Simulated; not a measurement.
## 5 guesses for Sc4As3 and where they end

Method: DFT PBE, scalar-relativistic, plane waves, PAW. All cells share a 420 eV cutoff and Γ-centred k meshes spaced about 0.3 Å⁻¹ or finer (0.25 for metals, 2π included). No spin polarisation in the final relaxations.

Each guess was relaxed in cell and atoms at zero pressure, within the symmetry of its start. All energies are static (0 K, no zero-point motion). Coordination counts As atoms around Sc (those within 1.25 times the shortest such distance or 1.15 times the sum of covalent radii; a slash parts the counts of unlike sites).

| guess | made from | start group | V start (Å³/atom) | end group | V end (Å³/atom) | coordination at the end | gap on mesh (eV) | E over the lowest end (meV/atom) |
| --- | --- | --- | --- | --- | --- | --- | --- | --- |
| 1 | Zr3S4 type | Cmmm | 19.7 | Cmmm | 22.5 | Sc 4/5 | 0 | 89 |
| 2 | a cell proposed by chemical analogy | R-3m | 19.8 | R-3m | 22.3 | Sc 3/6 | 0 | 105 |
| 3 | a cell proposed by chemical analogy | I-43d | 19.8 | I-43d | 19.5 | Sc 6 | 0 | 0 |
| 4 | random cell | R3m | 21.4 | ? | ? | ? | ? | ? |
| 5 | a cell proposed by chemical analogy | I4/mmm | 20.3 | I4/mmm | 22.5 | Sc 4/5 | 0 | 100 |

Guess 4 as it starts:

```cif
data_structure
_symmetry_space_group_name_H-M 'R3m:H'
_symmetry_Int_Tables_number 160
_cell_length_a 7.0640
_cell_length_b 7.0640
_cell_length_c 10.3843
_cell_angle_alpha 90.000
_cell_angle_beta 90.000
_cell_angle_gamma 120.000
_cell_volume 448.76
loop_
_atom_site_label
_atom_site_type_symbol
_atom_site_symmetry_multiplicity
_atom_site_Wyckoff_symbol
_atom_site_fract_x
_atom_site_fract_y
_atom_site_fract_z
_atom_site_occupancy
Sc1 Sc 9 b 0.44114 0.55886 0.27405 1
Sc2 Sc 3 a 0.33333 0.66667 0.12218 1
As1 As 9 b 0.15588 0.84412 0.10144 1
```

Question: Predict the end of this guess and its energy over the lowest end.

Answer: It ends in space group Pm-3m (No. 221), with a = 5.401 Å, 22.5 Å³/atom and no gap. It lies 124 meV/atom over the lowest end, above guess 2 and so the highest of the set. Counting As atoms around Sc, this end has Sc 4/6 and the lowest (guess 3) has Sc 6.

```cif
data_structure
_symmetry_space_group_name_H-M 'P 1'
_symmetry_Int_Tables_number 1
_cell_length_a 5.4012
_cell_length_b 5.4012
_cell_length_c 5.4012
_cell_angle_alpha 90.000
_cell_angle_beta 90.000
_cell_angle_gamma 90.000
_cell_volume 157.57
loop_
_atom_site_label
_atom_site_type_symbol
_atom_site_fract_x
_atom_site_fract_y
_atom_site_fract_z
_atom_site_occupancy
Sc1 Sc 0.00000 0.50000 0.50000 1
Sc2 Sc 0.50000 0.00000 0.50000 1
Sc3 Sc 0.50000 0.50000 0.00000 1
Sc4 Sc 0.00000 0.00000 0.00000 1
As1 As 0.50000 0.00000 0.00000 1
As2 As 0.00000 0.50000 0.00000 1
As3 As 0.00000 0.00000 0.50000 1
```

The zero of energy is the elements' standard structures at the same level; no fitted shifts are applied.

Question: Is the lowest end bound against the elements?

Answer: Yes: its formation energy is −1.21 eV/atom. Whether it is stable depends on the other phases of the system, which aren't compared here.

For metals, differences of a few meV/atom aren't resolved. A magnetic state wasn't ruled out in cells without spin, among them R-3m, Pm-3m. The reference form of As is held partly by dispersion forces, which this level lacks. With atoms moved at random, I-43d, Cmmm and I4/mmm came back. Without a clear test, and held by symmetry: R-3m and Pm-3m. A lower structure may well exist outside this small set. Some structure types and database cells were kept out of the candidates from the start, so a known form may be missing.

Cost: 10 of the runs behind this (PBE cell relaxation; inputs of 7 to 14 atoms) took 16 s to 5.2 min of wall time each (median 40 s), on one thread of Intel Xeon 6975P-C (Granite Rapids). Launch command: `dft run input.yaml --threads 1 --pin off --max-ram 2560MiB --backend cpu --events-out ev --progress --plain --runs-dir out`. The hosts were shared, so the times are rough. The program was a development build.
